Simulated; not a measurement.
**GaP2: a bulk modulus from differences**

The cell was found from a structure generator's guess, not taken from experiment.

Method: DFT PBE, scalar-relativistic, plane waves, PAW. Cutoff 420 eV, Γ-centred 6×6×8 mesh (6-atom cell), Gaussian smearing of 0.10 eV, no spin polarisation.

```
Ga P
1.0
     4.96015    0.00000    0.00000
     0.00000    6.12563    0.00000
     0.00000    0.00000    3.64091
Ga P
2 4
Direct
  0.50000 0.00000 0.50000
  0.00000 0.50000 0.00000
  0.16578 0.10692 0.00000
  0.83422 0.89308 0.00000
  0.66578 0.39308 0.50000
  0.33422 0.60692 0.50000
```

The cell was set to several volumes, with shape and atoms relaxed at each where symmetry leaves them free. Pressure is positive in compression, and energies count from the lowest row. No row has a gap on its mesh.

```tsv
row	V (Å³/atom)	P (GPa)	ΔE (meV/atom)
1	16.225	12.25	74.2
2	16.778	8.34	38.9
3	17.331	?	?
4	17.884	2.29	3.6
5	18.438	-0.01	0.0
6	18.991	-1.91	3.5
7	19.544	-3.52	13.0
8	20.281	-5.24	33.5
```

**Question.** Find B = −V·ΔP/ΔV from rows 4 and 6 and from rows 1 and 2, and from the two its slope B′ and its value B0 at zero pressure.

**Answer.** Rows 4 and 6 give −(17.884 + 18.991)/2 × (-1.91 − (2.29))/(18.991 − 17.884) = 70.0 GPa at a mean pressure of 0.19 GPa. Rows 1 and 2 give −(16.225 + 16.778)/2 × (8.34 − (12.25))/(16.778 − 16.225) = 116.7 GPa at a mean pressure of 10.29 GPa. So B′ = (116.7 − 70.0)/(10.29 − (0.19)) = 4.62 and B0 = 70.0 − 4.62 × (0.19) = 69.1 GPa. A third-order Birch–Murnaghan fit to all the energies gives B0 = 69.9 GPa and B′ = 5.1.

**Question.** Estimate the pressure and energy of row 3.

**Answer.** From row 5, V0 = 18.438 × (1 + (-0.01)/69.1) = 18.435 Å³/atom. Murnaghan's form P = (B0/B′)·[(V0/V)^B′ − 1] gives (69.1/4.62) × [(18.435/17.331)^4.62 − 1] = 4.94 GPa; the computed pressure is 5.06 GPa, so the estimate is off by -0.12 GPa. The work of compression from row 4, with the mean of the two pressures, gives ΔE = 3.6 + (4.94 + 2.29)/2 × (17.884 − 17.331)/160.2 × 1000 = 16.1 meV/atom (1 eV/Å³ = 160.2 GPa); the computed value is 16.0 meV/atom.

All volumes keep the k mesh of the relaxed cell. A later test with randomly moved atoms came back to the same energy, though modes that don't fit the test's cell weren't probed.

Wall time of the runs with 6 atoms in the input, where recorded: PBE fixed-volume relaxation (7 runs), 28 to 40 s each; PBE cell relaxation (2 runs), 31 to 43 s each. They ran on one thread of Intel Xeon 6975P-C (Granite Rapids). Launch command: `dft run input.yaml --threads 1 --pin off --max-ram 2560MiB --backend cpu --events-out ev --progress --plain --runs-dir out`. The times give a sense of scale, and aren't a controlled comparison. The hosts were shared, so the times are rough. The program was a development build.
